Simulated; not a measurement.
A relaxed cell of SiGe3C4 is given with its symmetry left out. The cell was found from a structure generator's guess, not taken from experiment.

Computed with DFT PBE, scalar-relativistic, plane waves, PAW. Cutoff 420 eV, Γ-centred mesh, Gaussian smearing, no spin polarisation.

```
Si Ge C
1.0
     3.20897    0.00000    0.00000
    -1.60448    2.77905    0.00000
     0.00000    0.00000   10.56269
Si Ge C
1 3 4
Direct
  0.66667 0.33333 0.75342
  0.33333 0.66667 0.99865
  0.33333 0.66667 0.50608
  0.66667 0.33333 0.25217
  0.33333 0.66667 0.18793
  0.33333 0.66667 0.69691
  0.66667 0.33333 0.44155
  0.66667 0.33333 0.93330
```

Energies over the elements count from the elements' standard structures at the same level, with no fitted energy shifts.

Q: What space group does it have?

A: P3m1 (No. 156), with Si and Ge ordered on wurtzite sites. Conventional cell: a = 3.209 Å, c = 10.563 Å. Around Si lie 4 C at 1.90–1.95 Å; Ge on its first site has 4 C at 1.98–2.00 Å; Ge on its second site is surrounded by 4 C at 1.97–2.02 Å; around C on its first site lie 4 Ge at 1.97–2.00 Å; 4 more sites not described.

Q: How far does it lie from the elements in energy?

A: +0.297 eV/atom. It can't be a ground state, since the elements alone are lower.

Q: Is it a metal?

A: No, the gap on the 12×12×4 mesh is 2.23 eV.

The last run used a 12×12×4 mesh (in the run's order of axes) for its 8-atom cell and Gaussian smearing of 0.02 eV. Kohn–Sham gaps at this level usually fall short of measured ones. The reference form of C is held partly by dispersion forces, which this level lacks. Symmetry constrained the relaxation, so the result can be a saddle point. Another cell of SiGe3C4 relaxed alike, in P-43m, lies 12 meV/atom lower, so this cell isn't the stable form at this level.

Wall-clock times with 8 atoms in the input, where recorded: PBE single point, 5.1 s; PBE cell relaxation (3 runs), 23 to 74 s each. They ran on one thread of AMD EPYC 7R43 (Zen 3). Launch command: `dft run input.yaml --threads 1 --pin off --max-ram 2560MiB --backend cpu --events-out ev --progress --plain --runs-dir out`. The times give a sense of scale, and aren't a controlled comparison. The hosts were shared, so the times are rough. The program was a development build.
